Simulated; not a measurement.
CuO:

```
Cu O
1.0
     2.55255    0.00000    0.00000
     0.00000    2.55255    0.00000
     0.00000    0.00000    2.55255
Cu O
1 1
Direct
  0.00000 0.00000 0.00000
  0.50000 0.50000 0.50000
```

Measurements of this composition are mostly on another form, of space group No. 15.

- Program: an electronic-structure code
- Task: relaxation of cell and atoms
- Functional: PBE
- Potentials or basis: built-in PAW
- Cutoff: 420 eV (not typed: the program's choice for these potentials)
- k mesh: 10 × 10 × 10
- Occupations: fermi-dirac, width 0.05 eV
- Spin: no spin polarisation
- Hubbard terms: Cu d U = 5 eV

At the start: volume 8.32 Å³/atom.

Where does the relaxation end?

It ends after 9 steps and the volume is 9.37 Å³/atom (+12.7 %); space group Pm-3m (No. 221, to 0.05 Å).

The path:
```tsv
step	energy change (eV)	largest force (eV/Å)	volume (Å³)
1	0.0000	0.0000	16.63
2	-0.0919	0.0000	17.49
3	-0.1265	0.0000	18.43
4	-0.1267	0.0000	18.59
5	-0.1266	0.0000	18.61
6	-0.1425	0.0000	18.61
7	-0.1424	0.0000	18.73
8	-0.1424	0.0000	18.74
9	-0.1431	0.0000	18.74
```

Final structure:
```
Cu O
1.0
     2.65626    0.00000    0.00000
     0.00000    2.65626    0.00000
     0.00000    0.00000    2.65626
Cu O
1 1
Direct
  0.00000 0.00000 0.00000
  0.50000 0.50000 0.50000
```

Caveat: the plane-wave basis is chosen anew once the cell has moved, so the energies of steps on either side of that aren't comparable; the pressure holds a Pulay correction of +0.7 GPa for the finite cutoff; an odd number of electrons without spin polarisation forces a metal; a magnetic or distorted state may lie lower; the run has no spin polarisation; U without spin polarisation on a metal has little footing.

The PBE+U cell relaxation behind this (2 atoms in its input) took 8.1 s on 2 threads of Arm Neoverse V2, with a peak memory of 0.29 GiB. Command: `dft run input.yaml --threads 2 --pin off --max-ram 5632MiB --backend cpu --events-out ev --progress --plain --runs-dir out`. The host was shared, and the program was a development build.
